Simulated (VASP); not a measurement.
A run of VASP 6.6.1:

Contents of POSCAR:

```
KH5
1.0
    0.0000000000      3.0480783259      3.0480783259
    3.0480783259      0.0000000000      3.0480783259
    3.0480783259      3.0480783259      0.0000000000
K H
1 5
Direct
    0.0000000000      0.0000000000      0.0000000000
    0.2500000000      0.2500000000      0.2500000000
    0.5838590088      0.5838590088      0.5838590088
    0.2484229735      0.5838590088      0.5838590088
    0.5838590088      0.5838590088      0.2484229735
    0.5838590088      0.2484229735      0.5838590088
```

The input INCAR.step1:

```
PREC = Accurate ; ENCUT = 520
EDIFF = 1E-7 ; ISMEAR = 0
SIGMA = 0.1 ; LREAL = F
LASPH = T ; NELM = 100
ALGO = Fast ; ISIF = 2
LWAVE = F ; LCHARG = T
GGA = PE ; NBANDS = 16
```

The input KPOINTS.step1:

```
Automatic mesh
0
Gamma
  10 10 10
```

INCAR.step2

```
PREC = Accurate ; ENCUT = 520
EDIFF = 1E-7 ; ISMEAR = -5
SIGMA = 0.1 ; LREAL = F
LASPH = T ; NELM = 100
ALGO = Fast ; ISIF = 2
LWAVE = F ; LCHARG = F
GGA = PE ; LORBIT = 11
NEDOS = 2001 ; ICHARG = 11
```

Contents of KPOINTS.step2:

```
Automatic mesh
0
Gamma
  15 15 15
```

Potentials or basis: VASP PAW PBE potentials, release 64 (K_sv, H).

Run with:

```sh
$ cat potpaw_PBE.64/K_sv/POTCAR potpaw_PBE.64/H/POTCAR > POTCAR
$ cp INCAR.step1 INCAR
$ cp KPOINTS.step1 KPOINTS
$ mpirun -np 1 vasp_std > vasp.out
$ cp INCAR.step2 INCAR
$ cp KPOINTS.step2 KPOINTS
$ mpirun -np 1 vasp_std > vasp.out
```

Hardware: 1 thread of AMD EPYC 9R45 (Zen 5) (shared host).

Problem. Estimate the wall time of this run.

Solution. Wall time 76 s on 1 thread of AMD EPYC 9R45 (Zen 5), on a shared host, peak memory 0.19 GiB. Counts: scf iterations 12, k points 120.
